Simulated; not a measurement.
Level of theory: DFT PBE, scalar-relativistic, plane waves, PAW. All cells share a 420 eV cutoff and Γ-centred k meshes spaced about 0.3 Å⁻¹ or finer (0.25 for metals, 2π included). No spin polarisation.

Temperature and zero-point effects are left out.

Two forms of La₅Lu₂F were relaxed alike.

1.

```
CELL_PARAMETERS angstrom
3.67996 0.00000 0.00000
-1.83998 3.18694 0.00000
0.00000 0.00000 21.07019
ATOMIC_POSITIONS crystal
La 0.33333 0.66667 0.13143
La 0.66667 0.33333 0.29263
La 0.00000 0.00000 0.43595
La 0.33333 0.66667 0.58405
La 0.00000 0.00000 0.98598
Lu 0.00000 0.00000 0.72272
Lu 0.66667 0.33333 0.84996
F 0.00000 0.00000 0.21157
```

2.

```
CELL_PARAMETERS angstrom
3.68414 0.00000 0.00000
-1.84207 3.19056 0.00000
0.00000 0.00000 20.91799
ATOMIC_POSITIONS crystal
La 0.00000 0.00000 0.22645
La 0.66667 0.33333 0.91890
La 0.33333 0.66667 0.08110
La 0.00000 0.00000 0.77355
La 0.00000 0.00000 0.50000
Lu 0.66667 0.33333 0.36323
Lu 0.33333 0.66667 0.63677
F 0.00000 0.00000 0.00000
```

**Question.** Which placement of the atoms is lower in energy, and by how much?

**Answer.** They are level within the accuracy (2 meV/atom apart, with cell 2 the lower in these runs). The two share one framework of sites and differ in which element sits where. Cell 1 has space group P3m1 (No. 156), 30.9 Å³/atom and no gap on its mesh; cell 2 has space group P-3m1 (No. 164), 30.7 Å³/atom and no gap. Counting La or Lu atoms around F (for each partner element, those within 1.25 times its shortest distance or 1.15 times the sum of covalent radii, where it is the nearest in units of that sum or under 1.3), cell 1 and cell 2 both have F 6. In cell 1, La on its first site is surrounded by 3 F at 2.71 Å, 9 La at 3.68–3.73 Å and 3 La at 4.01 Å; Lu on its first site is surrounded by 3 Lu at 3.42 Å, 3 La at 3.61 Å and 6 Lu at 3.68 Å; F has 6 La at 2.71–2.73 Å; 5 more sites not described. In cell 2, La on a site of symmetry 3m is surrounded by 3 Lu at 3.57 Å and 9 La at 3.68–3.71 Å; around Lu lie 6 La at 3.57 Å and 6 Lu at 3.68 Å; F has 6 La at 2.72 Å; 2 more sites not described. Both come from trial cells of a structure search.

For metals, differences of a few meV/atom aren't resolved. A magnetic state wasn't ruled out in cells without spin, among them P3m1, P-3m1. With atoms moved at random, cell 2 came back. Cell 1 had no clear such test and can be a saddle point.

Of two of the runs behind this (PBE cell relaxation; inputs of 8 atoms), the shorter took 12 min of wall time and the longer 21 min, on one thread of Intel Xeon at 2.5 GHz (Skylake/Cascade Lake). Launch command: `dft run input.yaml --threads 1 --pin off --max-ram 2560MiB --backend cpu --events-out ev --progress --plain --runs-dir out`. The hosts were shared, so the times are rough. The program was a development build.
